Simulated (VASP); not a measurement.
# CdS, partial densities of the band edges: which settings are enough?

CdS, P6_3mc (no. 186), 4 atoms in the cell. PBE, partial densities of the band edges; PAW potentials Cd, S (PBE set). VASP 6.6.1.

Wanted: valence top by element within 0.01 shares; conduction bottom by element within 0.01 shares; evenness of the valence-top density within 0.02 (∫n)²/(V∫n²); evenness of the conduction-bottom density within 0.02 (∫n)²/(V∫n²).

POSCAR:
```
CdS
1.0
    4.1500000000      0.0000000000      0.0000000000
   -2.0750000000      3.5940054257      0.0000000000
    0.0000000000      0.0000000000      6.7370000000
Cd S
2 2
Direct
    0.6666666667      0.3333333333      0.5000000000
    0.3333333333      0.6666666667      0.0000000000
    0.6666666667      0.3333333333      0.8750000000
    0.3333333333      0.6666666667      0.3750000000
```

The series start from Cutoff ENCUT (eV): 500; k mesh: 4 × 4 × 2; PREC: Accurate; ISYM: -1. Each series keeps the choices made before it, and each single choice may use up half of a tolerance. Times cover all steps of a run.

## Cutoff ENCUT (eV)

| Cutoff ENCUT (eV) | Valence top by element, largest deviation (shares) | Conduction bottom by element, largest deviation (shares) | Evenness of the valence-top density ((∫n)²/(V∫n²)) | Evenness of the conduction-bottom density ((∫n)²/(V∫n²)) | Time (s) |
|---|---|---|---|---|---|
| 300 | 0.001 | 0.000 | 0.203 | 0.538 | 16 |
| 400 | 0.000 | 0.000 | 0.203 | 0.538 | 24 |
| 500 | 0.000 | 0.000 | 0.203 | 0.538 | 32 |
| 700 (reference) | 0.000 | 0.000 | 0.203 | 0.538 | 45 |

Chosen: 300, the loosest value from which every tighter one stays within half of the tolerance.

## k mesh

| k mesh | Valence top by element, largest deviation (shares) | Conduction bottom by element, largest deviation (shares) | Evenness of the valence-top density ((∫n)²/(V∫n²)) | Evenness of the conduction-bottom density ((∫n)²/(V∫n²)) |
|---|---|---|---|---|
| 3 × 3 × 2 | 0.000 | 0.000 | 0.204 | 0.537 |
| 4 × 4 × 2 | 0.000 | 0.000 | 0.203 | 0.538 |
| 5 × 5 × 3 | 0.000 | 0.000 | 0.203 | 0.538 |
| 6 × 6 × 4 (reference) | 0.000 | 0.000 | 0.203 | 0.539 |

Chosen: 3 × 3 × 2.

## PREC

| PREC | Valence top by element, largest deviation (shares) | Conduction bottom by element, largest deviation (shares) | Evenness of the valence-top density ((∫n)²/(V∫n²)) | Evenness of the conduction-bottom density ((∫n)²/(V∫n²)) | Time (s) |
|---|---|---|---|---|---|
| Accurate | 0.000 | 0.000 | 0.204 | 0.537 | 12 |
| Normal | 0.000 | 0.000 | 0.204 | 0.537 | 8.6 |
| Single | 0.000 | 0.000 | 0.204 | 0.537 | 8.7 |

Chosen: Accurate; no other choice that stays within half of the tolerance saves 30 % of the time.

## ISYM

| ISYM | Valence top by element, largest deviation (shares) | Conduction bottom by element, largest deviation (shares) | Evenness of the valence-top density ((∫n)²/(V∫n²)) | Evenness of the conduction-bottom density ((∫n)²/(V∫n²)) | Time (s) |
|---|---|---|---|---|---|
| -1 | 0.000 | 0.000 | 0.204 | 0.537 | 12 |
| 2 | 0.000 | 0.000 | 0.204 | 0.537 | 10 |

Chosen: -1.

## All choices together

| Input | Valence top by element, largest deviation (shares) | Conduction bottom by element, largest deviation (shares) | Evenness of the valence-top density ((∫n)²/(V∫n²)) | Evenness of the conduction-bottom density ((∫n)²/(V∫n²)) |
|---|---|---|---|---|
| program defaults, k points 0.5 per Å apart (naive) | 0.000 | 0.000 | 0.203 | 0.538 |
| chosen settings | 0.000 | 0.000 | 0.204 | 0.537 |
| reference settings throughout | 0.000 | 0.000 | 0.203 | 0.539 |

The tolerance is met.

Values of the reference run: Valence top by element: 0.1685, 0.8315 in the order of the elements; Conduction bottom by element: 0.6171, 0.3829 in the order of the elements.

## The input

INCAR.step1:
```
PREC = Accurate
ENCUT = 300
EDIFF = 1E-6
ISMEAR = 0
SIGMA = 0.02
LASPH = T
LREAL = F
ALGO = Normal
NELM = 120
LWAVE = T
LCHARG = F
NBANDS = 26
KPAR = 4
GGA = PE
ISYM = -1
```

INCAR.step2, as INCAR.step1 but for:
```
- LWAVE = T
- KPAR = 4
+ ISTART = 1
+ LWAVE = F
+ LPARD = T
+ IBAND = 17 18
+ KPUSE = 1
```

INCAR.step3, as INCAR.step2 but for:
```
- IBAND = 17 18
+ IBAND = 19
```

INCAR.step4, as INCAR.step3 but for:
```
- IBAND = 19
- KPUSE = 1
+ NBMOD = -2
+ EINT = -0.7460 1.2550
```

INCAR.step5, as INCAR.step4 but for:
```
- NBMOD = -2
- EINT = -0.7460 1.2550
+ IBAND = 18 19
+ LSEPB = T
```

KPOINTS:
```
Automatic mesh
0
Gamma
  3 3 2
  0 0 0
```

Commands (each step's output is kept before the next begins):
```
cat potpaw_PBE.64/Cd/POTCAR potpaw_PBE.64/S/POTCAR > POTCAR
cp INCAR.step1 INCAR
mpirun -np 4 vasp_std > vasp.out
cp INCAR.step2 INCAR
mpirun -np 1 vasp_std > vasp.out
mv PARCHG PARCHG.valence_top
cp INCAR.step3 INCAR
mpirun -np 1 vasp_std > vasp.out
mv PARCHG PARCHG.conduction_bottom
cp INCAR.step4 INCAR
mpirun -np 1 vasp_std > vasp.out
mv PARCHG PARCHG.top_2_eV_of_the_valence_band
cp INCAR.step5 INCAR
mpirun -np 1 vasp_std > vasp.out
```

The naive input happens to agree within the tolerance here, in 7.1 s.

Limits: spin-orbit coupling is left out, which changes bands, gaps and masses where heavy elements take part.

The chosen input took VASP 6.6.1 12 s on 4 cores (Intel Xeon Platinum 8259CL @ 2.50GHz (Skylake/Cascade Lake)), a shared host.
